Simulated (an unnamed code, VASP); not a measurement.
# Al26N26O (V_Al-O_N) in two plane-wave programs, part 2 of 2

One calculation is typed for both programs; each brings its own data sets. How far apart do they land? The cell is taken from a series of runs on this material, whose earlier steps may have relaxed, scaled, displaced or heated it; both programs get it as it stands.

VASP 6.6.1 and the unnamed code.

So far. Step 2 (VASP: single point, r2SCAN, pair 1): The run ends at a pressure of 0.56 GPa, with forces up to 2.2 eV/Å.

## 5. The unnamed code: single point, r2SCAN, pair 2

Level of this step: the unnamed code beside VASP: Kohn-Sham DFT, plane waves, r2SCAN (unnamed code).

With cell and atoms fixed, the geometry can't cause a difference; cores, projectors, grids and the points listed under the comparison can.

The cell is taken from a series of runs on this material, whose earlier steps may have relaxed, scaled, displaced or heated it; both programs get it as it stands.

Input file input.yaml:

```yaml
crystal:
  checkpoint: "../qm2_M2.relax.run"
  host: checkpoint
basis:
  ecutwfc: 500
  xc_grid: 2
hamiltonian:
  xc: r2scan
  pseudopotentials: { kind: paw, paw: { folder: soft_1 } }
kpoints:
  mp_grid: { grid: [2, 2, 2], shift: [0.5, 0.5, 0.5] }
scf:
  occupations: { method: fermi_dirac, width: 0.01 }
  max_iter: 80
output:
  forces: true
  eigenvalues: true
  charged_corrections: { defect_position: [0.375, 0.541667, 0.708333] }
checkpoint:
  read: "../qm2_M2.relax.run"
  write: "../qm2_M2.point_neutral.run"
  compress: false
  write_wavefunctions: false
  write_every: 100000
```

Run with:

```bash
$ dft run input.yaml --threads 4 --pin off --max-ram 7536MiB --backend cpu --events-out ev --progress --plain --runs-dir out
```

Numbers of over 12 decimals in the logs are rounded to 6 here.

The log of the run:

```text
Warning: checkpoint.read: spin treatment differs: saved collinear, current unpolarized; the saved charge density seeds this run and the saved magnetisation is not carried: this deck is unpolarised; the saved density holds an absolute magnetisation of 2.2e0 μB; saved orbitals and DFT+U occupations are not carried; the saved kinetic-energy density and PAW projector densities are carried summed over spin
[...]
max |Σ_I F_I| component: 2.41e-2 eV/Å
--- Band table (eV) ---
  k-point 0: bands = [... 103 lower, 6.1713, 6.2361, 6.3426, 6.8328, 7.0509, 10.4885, 11.6513, 11.7049, ... 13 higher]
  k-point 1: bands = [... 103 lower, 6.0766, 6.1910, 6.2698, 6.6679, 6.9978, 10.4351, 11.3422, 11.9653, ... 13 higher]
  k-point 2: bands = [... 103 lower, 6.0413, 6.1066, 6.1618, 6.8722, 7.0387, 10.4460, 11.3591, 11.8855, ... 13 higher]
  k-point 3: bands = [... 103 lower, 6.0770, 6.2091, 6.3065, 6.6394, 6.9866, 10.4483, 11.3598, 11.9048, ... 13 higher]
[key lines of the parts left out:]
SCF converged after 14 iterations
Free energy (F): -24702.342953 eV
Fermi energy:    6.928064 eV
```

Run time: 41 s. Hardware: 4 threads of Arm Neoverse V1, shared host; peak memory 2.5 GiB.

## 6. VASP: single point, r2SCAN, pair 2

The same cell, functional, mesh and smearing now go to VASP, with its own data sets.

Input file INCAR:

```
SYSTEM = Al26N26O
PREC = Accurate
ENCUT = 580
EDIFF = 1E-06
NELM = 120
ISMEAR = -1
SIGMA = 0.01
LREAL = Auto
ALGO = Normal
METAGGA = R2SCAN
LASPH = .TRUE.
NBANDS = 144
LORBIT = 11
LWAVE = .FALSE.
LCHARG = .FALSE.
ISIF = 2
ISYM = 0
GGA_COMPAT = .FALSE.
EFERMI = MIDGAP
LMIXTAU = .TRUE.
KPAR = 4
```

Input file POSCAR:

```
Al26N26O
1.0
    0.0000000000      6.5541898631      6.5541898631
    6.5541898631      0.0000000000      6.5541898631
    6.5541898631      6.5541898631      0.0000000000
Al N O
26 26 1
Direct
    0.0029562721      0.9985574643      0.9990431596
    0.0029268599      0.9986896788      0.3321933537
    0.9952248315      0.0192511990      0.6591814788
    0.0025412852      0.3333790153      0.9984510985
    0.9967508810      0.3292895649      0.3458806503
    0.9965530607      0.3291723313      0.6610937321
    0.0028722248      0.6659882102      0.0009400171
    0.0013818810      0.6678652317      0.3318640000
    0.0010991552      0.6664797819      0.6635392271
    0.3362043647      0.9976890427      0.9990426829
    0.3358920496      0.9946084047      0.3341647801
    0.3362361883      0.9930457010      0.6687158491
    0.3366617351      0.3323132340      0.9979626500
    0.3353836940      0.3338314818      0.3318591775
    0.3363170741      0.3317748288      0.6660953598
    0.3364266253      0.6686566298      0.9933835810
    0.3355722282      0.6682077052      0.3338218717
    0.6660523207      0.9970574571      0.0011378868
    0.6664630780      0.9982880999      0.3339118339
    0.6660476916      0.9967704154      0.6685831645
    0.6671505031      0.3336101691      0.9997486691
    0.6671103374      0.3337976537      0.3323317679
    0.6827442428      0.3268771544      0.6617579677
    0.6667331254      0.6670058463      0.9988760862
    0.6604636273      0.6682230116      0.3363288585
    0.6591780018      0.6687703923      0.6688394645
    0.0845718581      0.0836070989      0.0826870918
    0.0885356689      0.0813267101      0.4103772567
    0.0881115179      0.0811170508      0.7535446407
    0.0869557904      0.4163985913      0.0824865125
    0.0890038718      0.4216973935      0.4111429725
    0.0865504658      0.4163750926      0.7478648410
    0.0844355116      0.7499884279      0.0840160818
    0.0841017254      0.7501320555      0.4155120604
    0.0480889700      0.7691952284      0.7578339754
    0.4172678206      0.0851263500      0.0818538899
    0.4172611279      0.0847678659      0.4156002906
    0.4172528583      0.0852611867      0.7486978043
    0.4185717639      0.4157355607      0.0818670772
    0.4184211879      0.4158599043      0.4177649751
    0.4173886102      0.7480225590      0.0840358761
    0.4230807263      0.7569945421      0.3951392488
    0.4233395559      0.7569164551      0.7575995533
    0.7514929812      0.0824740640      0.0830732775
    0.7515316777      0.0827373439      0.4164169050
    0.7453086719      0.0793614323      0.7545323533
    0.7524667374      0.4154135460      0.0829158022
    0.7458994646      0.4204113191      0.4135619956
    0.7457079695      0.4200376310      0.7540357935
    0.7528707500      0.7480182218      0.0829663081
    0.7519427286      0.7489852379      0.4162165272
    0.7528588428      0.7479649328      0.7488407829
    0.4337415718      0.3807751842      0.7592837882
```

Input file KPOINTS:

```
Points of the shifted mesh
8
Reciprocal
 0.2500000000  0.2500000000  0.2500000000 1
 0.2500000000  0.2500000000  0.7500000000 1
 0.2500000000  0.7500000000  0.2500000000 1
 0.2500000000  0.7500000000  0.7500000000 1
 0.7500000000  0.2500000000  0.2500000000 1
 0.7500000000  0.2500000000  0.7500000000 1
 0.7500000000  0.7500000000  0.2500000000 1
 0.7500000000  0.7500000000  0.7500000000 1
```

Potentials, in the order of the species: Al, N and O (PBE family, release 64).

Run with:

```bash
$ mpirun -np 8 vasp_std
```

The log of the run:

```text
[banner, memory and clock lines left out]
running    8 mpi-ranks, on    1 nodes
[...]
[... a notice as in an earlier step ...]

 [... a notice as in an earlier step ...]

 LDA part: xc-table for (None), standard interpolation
 POSCAR, INCAR and KPOINTS ok, starting setup
[...]
entering main loop
       N       E                     dE             d eps       ncg     rms          rms(c)
DAV:   1     0.887163437772E+03    0.88716E+03   -0.11017E+05  2304   0.151E+03
DAV:   2    -0.504913721334E+03   -0.13921E+04   -0.13358E+04  2872   0.303E+02
DAV:   3    -0.614778956449E+03   -0.10987E+03   -0.10874E+03  2736   0.920E+01
DAV:   4    -0.616618948282E+03   -0.18400E+01   -0.18339E+01  2696   0.126E+01
[...]
DAV:  22    -0.501661179273E+03   -0.23635E-05   -0.57167E-05  2656   0.138E-02    0.549E-03
DAV:  23    -0.501661180772E+03   -0.14990E-05   -0.37648E-06  2152   0.675E-03    0.663E-03
DAV:  24    -0.501661180692E+03    0.80254E-07   -0.44143E-06  1552   0.421E-03
   1 F= -.50166118E+03 E0= -.50166105E+03  d E =-.267098E-03
```

OUTCAR, selected parts (step 6):

```text
  Total        2.4566431      3.3042892      0.6762848     -4.0101552     -3.0182255      2.5123758
  in kB        6.9898136      9.4015960      1.9242131    -11.4099755     -8.5876675      7.1483884
  external PRESSURE =       6.1052076 kB  Pullay stress =       0.0000000 kB

 POSITION                                       TOTAL-FORCE (eV/Angst)
 -----------------------------------------------------------------------------------
     13.09265      6.56729      6.56411         0.575864      0.202767     -0.355333
      8.72286      2.19644      6.56478        -0.130894     -0.482940     -0.334967
      4.44658     10.84329      6.64907        -1.423633      1.463316     -1.404104
      8.72907      6.56069      2.20169         0.032136      0.044708      0.082737
      4.42519      8.79986      8.69112        -1.439200     -1.469765      1.652259
      6.49039     10.86453      8.68906         1.499951      1.471130      1.653289
      4.37117      0.02499      4.38384        -0.108252      0.371056     -0.014142
      6.55242      2.18416      4.38637         0.262904     -0.195423      0.191758
      8.71720      4.35617      4.37544        -0.379058      0.265423      0.070403
     13.08696      8.75146      8.74259         0.364089     -0.234951      0.058587
      8.70903      4.39168      8.72035         0.672557     -0.207734      0.903213
     10.89150      6.58665      8.71237         0.355046     -0.781696      1.008792
      8.71888      8.74738      4.38459         0.189333     -0.060658     -0.031622
      4.36306      4.37324      4.38616        -0.214261      0.279861      0.220182
[...]
-----------------------------------------------------------------------------------
    total drift:                               -0.018619     -0.018322      0.027507

  FREE ENERGIE OF THE ION-ELECTRON SYSTEM (eV)
  ---------------------------------------------------
  free  energy   TOTEN  =      -501.6611806919 eV

  energy  without entropy=     -501.6609135938  energy(sigma->0) =     -501.66104714

[... 1 part as in an earlier step ...]
```

The run ends at a pressure of 0.61 GPa, with forces up to 2.7 eV/Å.

## 7. Differences

Both answers:

| quantity | unnamed code | VASP | difference |
| --- | --- | --- | --- |
| gap on the k mesh (eV) | 0.114 | 0.114 | 0.000 |

Forces on 10 of the 53 atoms, those with the largest forces and the largest differences (eV/Å; atoms numbered as in POSCAR):

| atom | unnamed code x, y, z | VASP x, y, z |
| --- | --- | --- |
| Al3 | -1.423, 1.461, -1.398 | -1.424, 1.463, -1.404 |
| Al5 | -1.443, -1.467, 1.653 | -1.439, -1.470, 1.652 |
| Al6 | 1.490, 1.472, 1.653 | 1.500, 1.471, 1.653 |
| Al12 | 0.339, -0.775, 1.001 | 0.355, -0.782, 1.009 |
| Al16 | 0.506, 0.556, -1.257 | 0.520, 0.566, -1.262 |
| Al23 | 1.488, -1.468, -1.499 | 1.492, -1.474, -1.505 |
| Al26 | -0.936, 0.254, 0.846 | -0.941, 0.272, 0.856 |
| N29 | -0.236, -1.522, -0.002 | -0.239, -1.525, -0.002 |
| N31 | 0.024, 0.006, -1.666 | 0.024, 0.006, -1.670 |
| N49 | -1.488, -0.235, 0.042 | -1.491, -0.237, 0.044 |

The forces differ by 4.9 meV/Å r.m.s., which is 0.8 % of the r.m.s. force of 0.600 eV/Å (both taken over all components). A gap on the mesh is an upper bound, since the band edges may lie between its points.

## 8. VASP: single point, r2SCAN, pair 3

A single point takes one fixed geometry, so differences don't come from the geometry; what else differs is listed under the comparison.

INCAR is that of step 6.

Input file POSCAR:

```
Al26N26O
1.0
    0.0000000000      6.5541898631      6.5541898631
    6.5541898631      0.0000000000      6.5541898631
    6.5541898631      6.5541898631      0.0000000000
Al N O
26 26 1
Direct
    0.0024044592      0.9996982949      0.9987425930
    0.0019685674      0.9999668006      0.3332756175
    0.0023372482      0.0017767438      0.6653118850
    0.0020612547      0.3336464030      0.9992783672
    0.0013160263      0.3345050788      0.3328453582
    0.0012148114      0.3341499228      0.6662959248
    0.0044008559      0.6672792266      0.9990079947
    0.0009017885      0.6682938232      0.3325976903
    0.0014880772      0.6677605082      0.6648484115
    0.3364831253      0.9983753912      0.9991955965
    0.3348650820      0.9995001410      0.3342536660
    0.3367579635      0.9939671041      0.6679820489
    0.3360058624      0.3333694301      0.9993588966
    0.3349847770      0.3339961764      0.3327278225
    0.3355067694      0.3321991653      0.6665127553
    0.3369700912      0.6700457906      0.9924776567
    0.3345357618      0.6684860371      0.3331475855
    0.6680306776      0.9997701032      0.9996458505
    0.6671514289      0.9996613463      0.3338197974
    0.6676620383      0.9986729551      0.6675351409
    0.6679801718      0.3337651952      0.9994420201
    0.6678088964      0.3337510307      0.3333642043
    0.6675506854      0.3339079575      0.6670929474
    0.6669894432      0.6682620758      0.9986896584
    0.6649425788      0.6681032237      0.3365686577
    0.6603983439      0.6701446388      0.6681893248
    0.0851954517      0.0839891563      0.0830306276
    0.0841874072      0.0861534631      0.4155247181
    0.0842429849      0.0860145455      0.7492866178
    0.0872959413      0.4172581146      0.0813086775
    0.0847566875      0.4181806597      0.4162294620
    0.0870140797      0.4173399041      0.7495357122
    0.0849750192      0.7504443787      0.0841735609
    0.0845547226      0.7506884370      0.4158714463
    0.0561766802      0.7607495242      0.7583472675
    0.4180141384      0.0860425410      0.0817839861
    0.4178085990      0.0859335127      0.4156852875
    0.4178625531      0.0860790418      0.7491990698
    0.4185328873      0.4169253787      0.0819800777
    0.4182339020      0.4172874337      0.4182192436
    0.4178404618      0.7491366104      0.0843398301
    0.4255124975      0.7597436107      0.3907326223
    0.4243846895      0.7575943737      0.7565268632
    0.7519587856      0.0837357705      0.0832588856
    0.7517450692      0.0839884449      0.4163850248
    0.7504632217      0.0859984958      0.7493201103
    0.7521901275      0.4168119531      0.0833617331
    0.7499832448      0.4173160207      0.4184613777
    0.7504565785      0.4170145898      0.7498847756
    0.7524710851      0.7498204539      0.0833169092
    0.7525195181      0.7504399035      0.4163864665
    0.7529725932      0.7493098875      0.7492253460
    0.4288975738      0.3843716737      0.7604502939
```

KPOINTS is that of step 6.

Run with:

```bash
$ mpirun -np 8 vasp_std
```

The log of the run:

```text
[... set-up lines as in an earlier step ...]
 entering main loop
       N       E                     dE             d eps       ncg     rms          rms(c)
DAV:   1     0.886898643287E+03    0.88690E+03   -0.11017E+05  2304   0.151E+03
DAV:   2    -0.505564229733E+03   -0.13925E+04   -0.13367E+04  2880   0.303E+02
DAV:   3    -0.615105150227E+03   -0.10954E+03   -0.10831E+03  2728   0.919E+01
DAV:   4    -0.616923683312E+03   -0.18185E+01   -0.18127E+01  2680   0.125E+01
[...]
DAV:  24    -0.502528960387E+03   -0.15551E-05   -0.21923E-06  1648   0.445E-03    0.251E-03
DAV:  25    -0.502528961985E+03   -0.15981E-05   -0.11919E-06  1616   0.399E-03    0.115E-03
DAV:  26    -0.502528962385E+03   -0.40010E-06   -0.27465E-07  1344   0.213E-03
   1 F= -.50252896E+03 E0= -.50252879E+03  d E =-.345434E-03
```

From OUTCAR (step 8):

```text
  Total        0.9737037      2.2348627      0.8156017     -3.1158206     -3.0750691      2.5586882
  in kB        2.7704501      6.3587886      2.3206073     -8.8653518     -8.7494030      7.2801596
  external PRESSURE =       3.8166153 kB  Pullay stress =       0.0000000 kB

 POSITION                                       TOTAL-FORCE (eV/Angst)
 -----------------------------------------------------------------------------------
     13.09816      6.56171      6.56797         0.265546     -0.006450      0.041122
      8.73832      2.19725      6.56687         0.081984     -0.104398      0.070434
      4.37223      4.37590      0.02696         0.241025     -0.228209      0.363604
      8.73624      6.56297      2.20029         0.038738      0.068128     -0.000120
      4.37394      2.19016      2.20104         0.075913      0.026982      0.106494
      6.55711      4.37499      2.19804         0.017642     -0.010054      0.165272
     10.92116      6.57653      4.40232         0.075040      0.482309     -0.202872
      6.56003      2.18582      4.38604        -0.060710      0.179035     -0.037175
      8.73417      4.36730      4.38638        -0.597534      0.075475     -0.043001
     13.09246      8.75429      8.74892         0.423568     -0.178387      0.099450
      8.74168      4.38553      8.74568         0.591177     -0.377586      0.366361
     10.89273      6.58526      8.72182         0.752352     -1.070408      0.721975
      8.73495      8.75223      4.38721         0.131068     -0.015021     -0.055615
      4.36984      4.37632      4.38463         0.167083     -0.041379      0.010284
[...]
-----------------------------------------------------------------------------------
    total drift:                               -0.015888     -0.008025      0.005766

  FREE ENERGIE OF THE ION-ELECTRON SYSTEM (eV)
  ---------------------------------------------------
  free  energy   TOTEN  =      -502.5289623848 eV

  energy  without entropy=     -502.5286169506  energy(sigma->0) =     -502.52878967

[... 1 part as in an earlier step ...]
```

The run ends at a pressure of 0.38 GPa, with forces up to 1.5 eV/Å.

## 9. The unnamed code: single point, r2SCAN, pair 3

The same cell, functional, mesh and smearing now go to the unnamed code.

The cell is taken from a series of runs on this material, whose earlier steps may have relaxed, scaled, displaced or heated it; both programs get it as it stands.

input.yaml, the sections that differ from step 5:

```yaml
crystal:
  checkpoint: "../qm1_M1.relax.run"
  host: checkpoint
checkpoint:
  read: "../qm1_M1.relax.run"
  write: "../qm1_M1.point_neutral.run"
  compress: false
  write_wavefunctions: false
  write_every: 100000
# basis, hamiltonian, kpoints, scf, output: as in step 5
```

Run with:

```bash
$ dft run input.yaml --threads 4 --pin off --max-ram 7536MiB --backend cpu --events-out ev --progress --plain --runs-dir out
```

The log of the run:

```text
[...]
Crystal: 53 atoms, lattice volume = 563.102 Å³
Basis set: ecut = 500 eV, 14331 PW (Γ), exchange–correlation on 144×144×144 points (8 copies of the dense FFT grid, shifted against one another)
Bands: 160, of which v1, the nominal top of the filled ones, is band 107 counted from 1 (106 counted from 0)
Symmetry: 1 space group operations
[...]
k-points: 4 of 8 (time reversal used)
[...]
max |Σ_I F_I| component: 4.35e-2 eV/Å
--- Band table (eV) ---
  k-point 0: bands = [... 103 lower, 6.1139, 6.2234, 6.2689, 6.7300, 6.9418, 11.5499, 11.5923, 11.6703, ... 13 higher]
  k-point 1: bands = [... 103 lower, 6.0547, 6.1458, 6.2096, 6.5429, 6.8856, 10.8946, 11.7972, 11.8676, ... 13 higher]
  k-point 2: bands = [... 103 lower, 6.0119, 6.0791, 6.1667, 6.7722, 6.9311, 10.8886, 11.7704, 11.8860, ... 13 higher]
  k-point 3: bands = [... 103 lower, 6.0588, 6.1479, 6.2156, 6.5378, 6.8841, 10.8936, 11.8019, 11.8625, ... 13 higher]
[key lines of the parts left out:]
SCF converged after 14 iterations
Free energy (F): -24703.207798 eV
Fermi energy:    6.825068 eV
```

The job ended after 38 s (4 threads of Arm Neoverse V1, shared host; peak memory 2.5 GiB).

## 10. Side by side

The two programs side by side:

| quantity | unnamed code | VASP | difference |
| --- | --- | --- | --- |
| gap on the k mesh (eV) | 0.112 | 0.112 | 0.000 |

Forces on 8 of the 53 atoms, those with the largest forces and the largest differences (eV/Å; atoms numbered as in POSCAR):

| atom | unnamed code x, y, z | VASP x, y, z |
| --- | --- | --- |
| Al9 | -0.602, 0.086, -0.041 | -0.598, 0.075, -0.043 |
| Al11 | 0.591, -0.370, 0.359 | 0.591, -0.378, 0.366 |
| Al12 | 0.739, -1.064, 0.715 | 0.752, -1.070, 0.722 |
| Al16 | 0.540, 0.597, -1.294 | 0.549, 0.610, -1.307 |
| Al17 | -0.154, -0.066, -0.838 | -0.160, -0.075, -0.836 |
| Al25 | -0.349, 0.688, 0.234 | -0.355, 0.688, 0.242 |
| Al26 | -1.252, 0.635, 0.553 | -1.259, 0.650, 0.559 |
| O53 | 0.090, -0.062, 0.090 | 0.079, -0.052, 0.079 |

The forces differ by 4.3 meV/Å r.m.s., which is 1.5 % of the r.m.s. force of 0.289 eV/Å (both taken over all components). A gap on the mesh is an upper bound, since the band edges may lie between its points.

## 11. What came out

| Property | Result |
| --- | --- |
| r.m.s. force difference (single point, r2SCAN, pair 1) | 1.0 % of the r.m.s. force |
| r.m.s. force difference (single point, r2SCAN, pair 2) | 0.82 % of the r.m.s. force |
| r.m.s. force difference (single point, r2SCAN, pair 3) | 1.5 % of the r.m.s. force |

**Reading.** The r.m.s. force difference is 1.5 % of the r.m.s. force (single point, r2SCAN, pair 3), within the 3 % picked in this series as the mark of a large difference. Such differences can come from data sets, numerical settings and the points named under the comparisons, not from the functional's error against experiment.

[Lines on the potential files, build, host, timing and source positions are cut from VASP's logs without a mark.]

[Logs are printed without paths, hosts, clocks, repeated set-up lines and the standing remarks that a program may print on its own settings, such as how far it seeks lower states.]

[Hosts, paths, dates, database ids (printed as entryN), source tags and the programs' standing remarks are cut or masked in the printed files.]

[VASP runs that did not converge can be left out without a line of their own.]
